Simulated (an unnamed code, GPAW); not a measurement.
AlGaAs2: GLLB-SC, run from Python

These are simulated results from GPAW 26.7.0, not measurements. The cell was built from a prototype and was relaxed with r2SCAN in plane waves (unnamed code). It may be hypothetical. All runs are without spin polarisation.

It is trigonal, R3m (No. 160); conventional cell a = 4.013 Å, c = 19.637 Å, 22.83 Å³ an atom. Around Al lie 4 As at 2.45–2.46 Å; around Ga lie 4 As at 2.46 Å; around As lie 3 Al at 2.45 Å and 1 Ga at 2.46 Å; around As lie 1 Al at 2.46 Å and 3 Ga at 2.46 Å.

GLLB-SC is a model potential. Its fundamental gap is the Kohn-Sham gap plus a derivative discontinuity, which the script evaluates at the band edges among the listed k points. Its total energy isn't variational and serves nothing here.

The script, run.py:

```python
import json
from ase import Atoms
from gpaw import GPAW, PW, FermiDirac

atoms = Atoms(['Al', 'Ga', 'As', 'As'],
              cell=[[2.00669, 1.158563, 6.545701], [-2.00669, 1.158563, 6.545701], [0.0, -2.317127, 6.545701]],
              scaled_positions=[[1.000326, 0.000326, 0.000326], [0.499828, 0.499828, 0.499828], [0.37473, 0.37473, 0.37473], [0.875116, 0.875116, 0.875116]],
              pbc=True)
calc = GPAW(mode=PW(400), xc='GLLBSC', kpts={'size': (6, 6, 6), 'gamma': True},
            occupations=FermiDirac(0.02), maxiter=100, legacy_gpaw=True, txt='gpaw.txt')
atoms.calc = calc
res = {'energy': atoms.get_potential_energy(force_consistent=True)}
res['electrons'] = calc.get_number_of_electrons()
res['k'] = calc.get_ibz_k_points().tolist()
res['levels'] = [calc.get_eigenvalues(kpt=i).tolist() for i in range(len(res['k']))]
points = [[0.0, 0.0, 0.0], [-0.5, -0.5, -0.5], [-0.5, -0.187552, -0.812448], [-0.187552, 0.187552, -0.5], [0.0, 0.0, -0.5], [0.0, 0.343776, -0.343776], [-0.343776, 0.0, -0.656224], [-0.5, 0.0, -0.5]]
bands = calc.fixed_density(kpts=points, symmetry='off', nbands=round(res['electrons']) // 2 + 6, convergence={'bands': -2}, txt='bands.txt')
res['points'] = [bands.get_eigenvalues(kpt=i).tolist() for i in range(len(points))]
homo, lumo = bands.get_homo_lumo()
potential = calc.hamiltonian.xc.response.calculate_discontinuity_potential(homo, lumo)
res['discontinuity'] = bands.hamiltonian.xc.response.calculate_discontinuity(potential)
json.dump(res, open('results.json', 'w'))
print('free energy (eV):', round(res['energy'], 5))
```

Command: `python run.py`.

The log gpaw.txt, trimmed of paths, versions and times, then the last line on the terminal. An iter line gives the energy in eV and the logarithms of the changes of orbitals (plane waves alone) and density (c: converged):

```
___ ___ ___ _ _ _
 |   |   |_  | | | |

 | | | | | . | | | |

 |__ |  _|___|_____|  26.7.0
 |___|_|

Input parameters:
  kpts: {gamma: True,
         size: (6, 6, 6)}
  maxiter: 100
  mode: {ecut: 400.0,
         name: pw}
  occupations: {fixmagmom: False,
                name: fermi-dirac,
                width: 0.02}
  xc: GLLBSC

System changes: positions, numbers, cell, pbc, initial_charges, initial_magmoms

Initialize ...

species:
  Al:
    name:    Aluminium
    Z:       13.0
    valence: 3
    core:    10
    charge:  0.0  # [|e|]
    compensation charges:
      type: gauss
      rc: 0.34  # [Å]
      lmax: 2
    cutoffs:
      filter: 1.91  # [Å]
      core: 2.36  # [Å]
    projectors
    | kind |    occ | energy [eV] | rcut [Å] |

    |------|--------|-------------|----------|

    |   3s |  2.000 |      -7.950 |    1.085 |

    |   3p |  1.000 |      -3.225 |    1.085 |

    |    s |        |      19.261 |    1.085 |

    |    p |        |      23.986 |    1.085 |

    |    d |        |       0.000 |    1.085 |

    Using partial waves for Al as LCAO basis

  Ga:
    name:    Gallium
    Z:       31.0
    valence: 3
    core:    28
    charge:  0.0  # [|e|]
    compensation charges:
      type: gauss
      rc: 0.37  # [Å]
      lmax: 2
    cutoffs:
      filter: 2.06  # [Å]
      core: 4.02  # [Å]
    projectors
    | kind |    occ | energy [eV] | rcut [Å] |

    |------|--------|-------------|----------|

    |   4s |  2.000 |      -9.380 |    1.164 |

    |   4p |  1.000 |      -3.146 |    1.164 |

    |    s |        |      17.831 |    1.164 |

    |    p |        |      24.065 |    1.164 |

    |    d |        |       0.000 |    1.164 |

    Using partial waves for Ga as LCAO basis

  As:
    name:    Arsenic
    Z:       33.0
    valence: 5
    core:    28
    charge:  0.0  # [|e|]
    compensation charges:
      type: gauss
      rc: 0.33  # [Å]
      lmax: 2
    cutoffs:
      filter: 1.87  # [Å]
      core: 2.96  # [Å]
    projectors
    | kind |    occ | energy [eV] | rcut [Å] |

    |------|--------|-------------|----------|

    |   4s |  2.000 |     -16.478 |    1.058 |

    |   4p |  3.000 |      -7.456 |    1.058 |

    |    s |        |      10.734 |    1.058 |

    |    p |        |      19.755 |    1.058 |

    |    d |        |       0.000 |    1.058 |

    Using partial waves for As as LCAO basis

Reference energy: -182350.997833  # eV

Spin-paired calculation

Convergence criteria:
 Maximum [total energy] change in last 3 cyles: 0.0005 eV / valence electron
 Maximum integral of absolute [dens]ity change: 0.0001 electrons / valence electron
 Maximum integral of absolute [eigenst]ate change: 4e-08 eV^2 / valence electron
 Maximum number of scf [iter]ations: 100
 (Square brackets indicate name in SCF output, whereas a 'c' in
 the SCF output indicates the quantity has converged.)

Symmetries present (total): 2

  ( 1  0  0)  ( 0  1  0)
  ( 0  1  0)  ( 1  0  0)
  ( 0  0  1)  ( 0  0  1)

216 k-points: 6 x 6 x 6 Monkhorst-Pack grid + [1/12,1/12,1/12]
68 k-points in the irreducible part of the Brillouin zone
       k-points in crystal coordinates                weights
   0:     0.00000000    0.00000000    0.00000000          1/216
   1:     0.00000000    0.00000000    0.16666667          2/216
   2:     0.00000000    0.00000000    0.33333333          2/216
   3:     0.00000000    0.00000000    0.50000000          1/216
   4:     0.16666667   -0.16666667    0.00000000          2/216
   5:     0.16666667   -0.16666667    0.16666667          4/216
   6:     0.16666667   -0.16666667    0.33333333          4/216
   7:     0.16666667   -0.16666667    0.50000000          2/216
   8:     0.16666667    0.00000000   -0.33333333          4/216
   9:     0.16666667    0.00000000   -0.16666667          4/216
          ...
  67:     0.50000000    0.50000000    0.50000000          1/216

Wave functions: Plane wave expansion
  Cutoff energy: 400.000 eV
  Number of coefficients (min, max): 1638, 1701
  Pulay-stress correction: 0.000000 eV/Ang^3 (de/decut=0.000000)
  Using FFTW library
  ScaLapack parameters: grid=1x1, blocksize=None
  Wavefunction extrapolation:
    Improved wavefunction reuse through dual PAW basis

Occupation numbers: Fermi-Dirac:
  width: 0.0200  # eV

Eigensolver
   Davidson(niter=2)

Densities:
  Coarse grid: 35*35*35 grid
  Fine grid: 70*70*70 grid
  Total Charge: 0.000000

Density mixing:
  Method: separate
  Backend: msr1
  Linear mixing parameter: 0.05
  old densities: 10
  Width of damping distribution: 1.1
  Damping of long wavelength oscillations: 20

Hamiltonian:
  XC and Coulomb potentials evaluated on a 70*70*70 grid
  Using the GLLBSC Exchange-Correlation functional
  External potential:
    NoExternalPotential

XC parameters: GLLBSC functional being used consists of
  -----------------------------------------------------------------------
  | Weight | Module     | Description                                   |

  -----------------------------------------------------------------------
  |  1.000 | SCREENING  | GGA_X_PBE_SOL with 2 nearest neighbor stencil |

  |  1.000 | RESPONSE   | eps=0.0500 eV                                 |

  |  1.000 | XC         | GGA_C_PBE_SOL with 2 nearest neighbor stencil |

  -----------------------------------------------------------------------

Total number of cores used: 1

Number of atoms: 4
Number of atomic orbitals: 16
Number of bands in calculation: 14
Number of valence electrons: 16
Bands to converge: occupied

... initialized

Initializing position-dependent things.

Density initialized from atomic densities
Creating initial wave functions:
  14 bands from LCAO basis set
Positions:
   0 Al     2.006690    1.158563    6.552103    ( 0.0000,  0.0000,  0.0000)
   1 Ga    -0.000000   -0.000000    9.815174    ( 0.0000,  0.0000,  0.0000)
   2 As    -0.000000   -0.000000    7.358612    ( 0.0000,  0.0000,  0.0000)
   3 As    -0.000000   -0.000001   17.184743    ( 0.0000,  0.0000,  0.0000)

Unit cell:
           periodic     x           y           z      points  spacing
  1. axis:    yes    2.006690    1.158563    6.545701    35     0.0978
  2. axis:    yes   -2.006690    1.158563    6.545701    35     0.0978
  3. axis:    yes    0.000000   -2.317127    6.545701    35     0.0978

  Lengths:   6.943722   6.943722   6.943722
  Angles:   33.595413  33.595413  33.595407

Effective grid spacing dv^(1/3) = 0.1287

iter:   1   -18.598442
iter:   2   -19.481036   -1.37  -0.76
iter:   3   -19.665863   -0.72  -0.74
iter:   4   -18.577914   -1.60  -0.71
iter:   5   -18.747474   -1.97  -1.12
iter:   6   -18.815034   -3.20  -1.47
iter:   7   -18.799566   -4.59  -1.44
iter:   8   -18.808693   -3.20  -1.45
iter:   9   -18.782956   -4.13  -1.76
iter:  10   -18.783180   -4.19  -1.92
iter:  11   -18.764075   -4.18  -2.17
iter:  12   -18.764524   -5.47  -3.23
iter:  13   -18.763072c  -6.43  -3.60
iter:  14   -18.762922c  -7.22  -4.00c
iter:  15   -18.762658c  -7.90c -4.23c

Converged after 15 iterations.

Energy contributions relative to reference atoms: (reference = -182350.997833)

Kinetic:        +80.901986
Potential:      -72.599530
External:        +0.000000
XC:             -27.448067
Entropy (-ST):   -0.000000
Local:           +0.382952
SIC:             +0.000000
--------------------------
Free energy:    -18.762658
Extrapolated:   -18.762658

GLLBSC response reference energy: 3.81503 eV (from HOMO)

Showing only first 2 kpts
 Kpt  Band  Eigenvalues  Occupancy
  0     6      3.81504    2.00000
  0     7      3.81507    2.00000
  0     8      4.96074    0.00000
  0     9      6.16922    0.00000

  1     6      3.27515    2.00000
  1     7      3.37426    2.00000
  1     8      6.38907    0.00000
  1     9      7.17846    0.00000

Fermi level: 4.59200

Gap: 1.146 eV
Transition (v -> c):
  (s=0, k=0, n=7, [0.00, 0.00, 0.00]) -> (s=0, k=0, n=8, [0.00, 0.00, 0.00])
No difference between direct/indirect transitions

free energy (eV): -18.76266
```

The gap in the log is over the mesh alone; results.json adds the listed points. GLLB-SC gives a gap of 1.55 eV (1.146 eV Kohn-Sham over the listed points plus 0.408 eV discontinuity). On the same cell, plane-wave PBE (unnamed code, 8×8×8 k points and the special points) gives a gap of 0.88 eV and r2SCAN a gap of 1.34 eV; on shared hosts these took about 19 and 47 core-seconds on the 4-atom cell. Semilocal gaps usually lie below measured ones.

Spin-orbit coupling is left out.
